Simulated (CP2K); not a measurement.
Input of a CP2K 2026.2 run:

Contents of eus_scf.inp:

```
&GLOBAL
  PROJECT eus_scf
  RUN_TYPE ENERGY_FORCE
  PRINT_LEVEL LOW
&END GLOBAL
&FORCE_EVAL
  METHOD QS
  STRESS_TENSOR ANALYTICAL
  &DFT
    BASIS_SET_FILE_NAME BASIS_MOLOPT_UCL
    BASIS_SET_FILE_NAME BASIS_MOLOPT
    POTENTIAL_FILE_NAME GTH_POTENTIALS
    UKS T
    MULTIPLICITY 1
    PLUS_U_METHOD MULLIKEN
    &MGRID
      CUTOFF 450
      REL_CUTOFF 60
      NGRIDS 4
    &END MGRID
    &QS
      METHOD GPW
      EPS_DEFAULT 1.0E-9
    &END QS
    &KPOINTS
      SCHEME MONKHORST-PACK 3 5 5
      GAMMA_CENTERED T
      SYMMETRY T
      SYMMETRY_BACKEND SPGLIB
    &END KPOINTS
    &SCF
      SCF_GUESS ATOMIC
      EPS_SCF 1.0E-6
      MAX_SCF 150
      ADDED_MOS 24 24
      CHOLESKY OFF
      EPS_EIGVAL 1.0E-7
      &DIAGONALIZATION ON
        ALGORITHM STANDARD
      &END DIAGONALIZATION
      &MIXING ON
        METHOD BROYDEN_MIXING
        ALPHA 0.2
        BETA 1.5
        NBUFFER 10
      &END MIXING
      &SMEAR ON
        METHOD GAUSSIAN
        SIGMA [eV] 0.05
      &END SMEAR
    &END SCF
    &XC
      &XC_FUNCTIONAL
        &LDA_X
        &END LDA_X
        &LDA_C_PW
        &END LDA_C_PW
      &END XC_FUNCTIONAL
    &END XC
    &PRINT
      &KPOINTS ON
      &END KPOINTS
      &MULLIKEN ON
      &END MULLIKEN
      &MO ON
        ENERGIES T
        OCCUPATION_NUMBERS T
        &EACH
          QS_SCF 0
        &END EACH
        ADD_LAST NUMERIC
      &END MO
      &E_DENSITY_CUBE ON
        STRIDE 1
      &END E_DENSITY_CUBE
      &V_HARTREE_CUBE ON
        STRIDE 1
      &END V_HARTREE_CUBE
      &ELF_CUBE ON
        STRIDE 1
      &END ELF_CUBE
      &PLUS_U ON
        &EACH
          QS_SCF 0
        &END EACH
        ADD_LAST NUMERIC
      &END PLUS_U
    &END PRINT
  &END DFT
  &SUBSYS
    &CELL
      ABC 7.2382186200 3.6191093100 3.6191093100
      ALPHA_BETA_GAMMA 90.0000000000 90.0000000000 90.0000000000
      PERIODIC XYZ
    &END CELL
    &COORD
      SCALED
      Eu1 0.0000000000 0.0000000000 0.0000000000
      Eu2 0.5000000000 0.0000000000 0.0000000000
      S   0.2500000000 0.5000000000 0.5000000000
      S   0.7500000000 0.5000000000 0.5000000000
    &END COORD
    &KIND Eu1
      ELEMENT Eu
      BASIS_SET DZVP-MOLOPT-SR-GTH-q17
      POTENTIAL GTH-PADE-q17
      MAGNETIZATION 7.0
      &DFT_PLUS_U
        L 3
        U_MINUS_J [eV] 4.0
      &END DFT_PLUS_U
    &END KIND
    &KIND Eu2
      ELEMENT Eu
      BASIS_SET DZVP-MOLOPT-SR-GTH-q17
      POTENTIAL GTH-PADE-q17
      MAGNETIZATION -7.0
      &DFT_PLUS_U
        L 3
        U_MINUS_J [eV] 4.0
      &END DFT_PLUS_U
    &END KIND
    &KIND S
      BASIS_SET DZVP-MOLOPT-SR-GTH-q6
      POTENTIAL GTH-PADE-q6
    &END KIND
    &PRINT
      &ATOMIC_COORDINATES ON
      &END ATOMIC_COORDINATES
      &CELL ON
      &END CELL
    &END PRINT
  &END SUBSYS
  &PRINT
    &FORCES ON
    &END FORCES
    &STRESS_TENSOR ON
    &END STRESS_TENSOR
  &END PRINT
&END FORCE_EVAL
```

Potentials or basis: GTH_POTENTIALS Eu GTH-PADE-q17, S GTH-PADE-q6; DZVP-MOLOPT-SR-GTH basis.

Launch:

```console
$ OMP_NUM_THREADS=2 cp2k.psmp -i eus_scf.inp -o eus_scf.out
```

(1) Estimate the absolute moment.

(2) Estimate the band gap on the k mesh.

(3) What does it give for the Mulliken charges?

Answers

(1) 14.28 μB per cell.

(2) 0.56 eV.

(3) Eu +0.32; S -0.32 e.

Caveat: this program's U acts on Mulliken populations of all basis functions of the shell, so it isn't the U of plane-wave codes; energies scatter by some meV and the pressure isn't listed; spin-orbit coupling is left out, which moves the levels of the heavy elements; an odd mesh through Γ misses points on the zone boundary, where band edges often lie; the basis of atomic orbitals isn't converged, which shifts pressures, moduli and gaps.

Timing: the LDA+U single point behind this (4 atoms in its input) took 9.8 min (wall time) on 2 threads of Arm Neoverse N1. The host was shared, so the time is rough.
